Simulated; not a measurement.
The calculation used DFT PBE, scalar-relativistic, plane waves, PAW, and for the lanthanide a 4f-in-core norm-conserving potential. All cells share a 690 eV cutoff and Γ-centred k meshes spaced about 0.3 Å⁻¹ or finer (0.25 for metals, 2π included). No spin polarisation in the final relaxations.

These are static total energies at zero pressure. All come from trial cells, and lower structures may exist.

Question: These unrelaxed guesses for TmInO2 are each relaxed within their symmetry. Order them by the energy at which they end, lowest first.
A.

Space group P6_3/mmc (No. 194). a = 3.211 Å, b = 3.211 Å, c = 12.247 Å, α = 90.00°, β = 90.00°, γ = 120.00°
```csv
atom,site,symmetry,x,y,z
Tm,2a,-3m.,0.0000,0.0000,0.0000
In,2d,-6m2,0.3333,0.6667,0.7500
O,4f,3m.,0.3333,0.6667,0.4166
```

B.

Space group P-3m1 (No. 164). a = 3.896 Å, b = 3.896 Å, c = 6.094 Å, α = 90.00°, β = 90.00°, γ = 120.00°
```
atom  site  symmetry       x       y       z
  Tm    1a      -3m. 0.0000  0.0000  0.0000
  In    1b      -3m. 0.0000  0.0000  0.5000
   O    2d       3m. 0.3333  0.6667  0.4575
```

C.

Space group P1 (No. 1). a = 4.174 Å, b = 4.717 Å, c = 4.836 Å, α = 107.19°, β = 99.47°, γ = 110.17°
| atom | site | symmetry | x | y | z |
| --- | --- | --- | --- | --- | --- |
| Tm | 1a | 1 | 0.5489 | 0.0238 | 0.5419 |
| In | 1a | 1 | 0.0195 | 0.9954 | 0.0423 |
| O | 1a | 1 | 0.4841 | 0.0100 | 0.0543 |
| O | 1a | 1 | 0.0367 | 0.0023 | 0.5417 |

Answer: A (ends in P6_3/mmc, 0 meV/atom), B (ends in P-3m1, 67 meV/atom), C (ends in I4mm, 82 meV/atom).

Cells relaxed within their symmetry can be saddle points. Some types were kept out of the candidates beforehand, so the set may lack a known form.

The lanthanide is trivalent by construction, without f bands, f moments or other valences.

Run times: 6 of the runs behind this (PBE cell relaxation; inputs of 4 to 8 atoms) took 17 s to 6 min of wall time each (median 1.8 min), on one thread of Arm Neoverse V1. Launch command: `dft run input.yaml --threads 1 --pin off --max-ram 2816MiB --backend cpu --events-out ev --progress --plain --runs-dir out`. The hosts were shared with other jobs. The program was a development build.
